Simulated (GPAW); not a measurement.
The system is SmS.

```
Sm S
1.0
     0.00000    3.29967    3.29967
     3.29967    0.00000    3.29967
     3.29967    3.29967    0.00000
Sm S
1 1
Cartesian
  0.0000 0.0000 0.0000
  1.6498 1.6498 1.6498
```

Measurements of this composition are mostly on another form, of space group No. 225.

* Program: GPAW 26.7.0
* Task: relaxation of cell and atoms
* Functional: PBE
* Potentials or basis: GPAW PAW data sets (gpaw-data 1.2.1)
* Cutoff: 800 eV
* Basis: pw
* k mesh: 5 × 5 × 5
* Occupations: fermi-dirac, width 0.05 eV
* Spin: collinear spin, ferromagnetic start
* Starting moments: [5.0, 0.0] μB

At the start: pressure -1.6 GPa; volume 35.93 Å³/atom.

Question: Where does the relaxation end?

Answer: Over 4 steps the energy falls by 10.3 meV/atom and the volume is 34.09 Å³/atom (-5.1 %); space group F-43m (No. 216, to 0.05 Å); moment 6.00 μB per cell.

Step by step:
| step | energy change (eV) | largest force (eV/Å) | pressure (GPa) | volume (Å³) |
| --- | --- | --- | --- | --- |
| 1 | 0.0000 | 0.0000 | -1.63 | 71.85 |
| 2 | -0.0055 | 0.0000 | -1.41 | 71.29 |
| 3 | -0.0207 | 0.0000 | 0.10 | 67.99 |
| 4 | -0.0206 | 0.0000 | -0.01 | 68.19 |

Final structure:
```cif
data_structure
_symmetry_space_group_name_H-M 'P 1'
_symmetry_Int_Tables_number 1
_cell_length_a 4.5857
_cell_length_b 4.5857
_cell_length_c 4.5857
_cell_angle_alpha 60.000
_cell_angle_beta 60.000
_cell_angle_gamma 60.000
_cell_volume 68.19
loop_
_atom_site_label
_atom_site_type_symbol
_atom_site_fract_x
_atom_site_fract_y
_atom_site_fract_z
_atom_site_occupancy
Sm1 Sm 0.00000 0.00000 0.00000 1
S1 S 0.25000 0.25000 0.25000 1
```

Caveat: one-centre terms of the f shell are cut off; the magnetic or orbital state may not be the lowest; each step starts from the last one's moments, so a moment once lost doesn't come back; the real-space grid changes only in steps as the cell moves; without U or exact exchange the f levels are misplaced, which can close gaps and shift moments and volumes.

Cost: the PBE cell relaxation behind this (2 atoms in its input) took 2.6 min of wall time on one thread of Arm Neoverse V2. The host was shared with other jobs, which can slow a run.
